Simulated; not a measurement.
# Polymorphs of Nb₂SnTe₃

Theory: DFT PBE, scalar-relativistic, plane waves, PAW. Settings: cutoff 420 eV, Γ-centred meshes spaced at most about 0.3 Å⁻¹, and about 0.25 Å⁻¹ or finer for metals (2π included), Gaussian smearing. Spin is collinear in cells that carry moments; the others ran without spin or lost their moments.

Energies over the elements count from the elements' standard structures at the same level, with no fitted energy shifts. The references include grey tin.

All energies are static (0 K, no zero-point motion). The comparison covers the computed candidates alone. Spin–orbit coupling, which can matter for Te, is left out. The reference form of Te is held partly by dispersion forces, which this level lacks. Another magnetic order may lie lower.

Invented guesses were relaxed alike, and ends that match in structure, energy and magnetic state were merged. ΔE counts from the first row. Coordination counts Te atoms around Nb and Sn (those within 1.25 times the shortest such distance or 1.15 times the sum of covalent radii, 1.27 where that leaves under three; a plus sign parts nearer from farther groups; the shortest distance is added where it exceeds 1.18 times the sum of covalent radii; a slash parts the counts of unlike sites). The ends were matched against large subsets of the Crystallography Open Database and the Materials Project, so a missing match doesn't prove that a structure is unreported.

| # | reached from | type and space group | atoms | Å³/atom | coordination | ΔE (meV/atom) | gap on mesh (eV) | moments | in databases |
| --- | --- | --- | --- | --- | --- | --- | --- | --- | --- |
| 1 | Hf2CuSb3 type (P-4m2) | P-4m2 (No. 115) | 6 | 24.2 | Nb 7, Sn 4+4 | 0 | 0.00 | parallel, 0.7 μB | no match |
| 2 | Zr2As3S type (P4mm) | P4mm (No. 99) | 6 | 25.0 | Nb 5/4+4, Sn 8 from 3.6 Å | 68 | 0.00 | none | no match |
| 3 | YB2Ru3 type (P6/mmm) | P6/mmm (No. 191) | 6 | 29.1 | Nb 6, Sn 12 from 4.2 Å | 232 | 0.00 | none | no match |
| 4 | CeGa2Cu3 type (Cmmm) | Cmmm (No. 65) | 6 | 26.0 | Nb 6, Sn 10 from 3.4 Å | 311 | 0.00 | none | no match |
| 5 | Y2Al3Fe type (R-3m) | R-3m (No. 166) | 6 | 31.8 | Nb 6, Sn 6 from 3.4 Å | 758 | 0.00 | none | no match |
| 6 | random cell | P6/mmm (No. 191) | 6 | 40.0 | Nb 3, Sn 2 | 812 | 0.00 | none | no match |

The lowest: Space group P-4m2 (No. 115), tetragonal, a = 4.261 Å, c = 8.002 Å. Nb has 2 Sn at 2.94 Å and 7 Te at 2.94–3.16 Å; Sn has 4 Nb at 2.94 Å, 4 Te at 3.01 Å and 4 Te at 3.67 Å; Te on a site of symmetry -4m2 is surrounded by 4 Nb at 2.94 Å, 4 Sn at 3.01 Å and 4 Te at 3.67 Å; Te on a site of symmetry 2mm has 5 Nb at 2.99–3.16 Å, 6 Te at 3.63–3.67 Å and 2 Sn at 3.67 Å. Its energy over the elements is +0.06 eV/atom. The separate elements lie lower, so it is unstable against them. An observed structure of this formula, if there is one, may be missing.

```
Nb Sn Te
1.0
     4.26080    0.00000    0.00000
     0.00000    4.26080    0.00000
     0.00000    0.00000    8.00170
Nb Sn Te
2 1 3
Direct
  0.00000 0.50000 0.74710
  0.50000 0.00000 0.25290
  0.00000 0.00000 0.00000
  0.50000 0.50000 0.00000
  0.00000 0.50000 0.37350
  0.50000 0.00000 0.62650
```

The second: Space group P4mm (No. 99), tetragonal, a = 4.452 Å, c = 7.571 Å. Nb on its first site is surrounded by 5 Te at 2.84–2.88 Å and 4 Sn at 3.33 Å; Nb on its second site has 4 Te at 2.85 Å, 1 Sn at 2.95 Å and 4 Te at 3.35 Å; Sn is surrounded by 1 Nb at 2.95 Å, 4 Nb at 3.33 Å and 8 Te at 3.61–3.62 Å; around Te on a site of symmetry 2mm lie 4 Nb at 2.84–2.85 Å, 4 Te at 3.15 Å, 2 Sn at 3.61 Å and 2 Te at 3.68 Å; 1 more site not described. Counting Te atoms around Nb and Sn, the first has Nb 7, Sn 4+4 and the second has Nb 5/4+4, Sn 8 from 3.6 Å. Cells relaxed within their symmetry can be saddle points. Some structure types and database cells were kept out of the candidates from the start, so a known form may be missing.
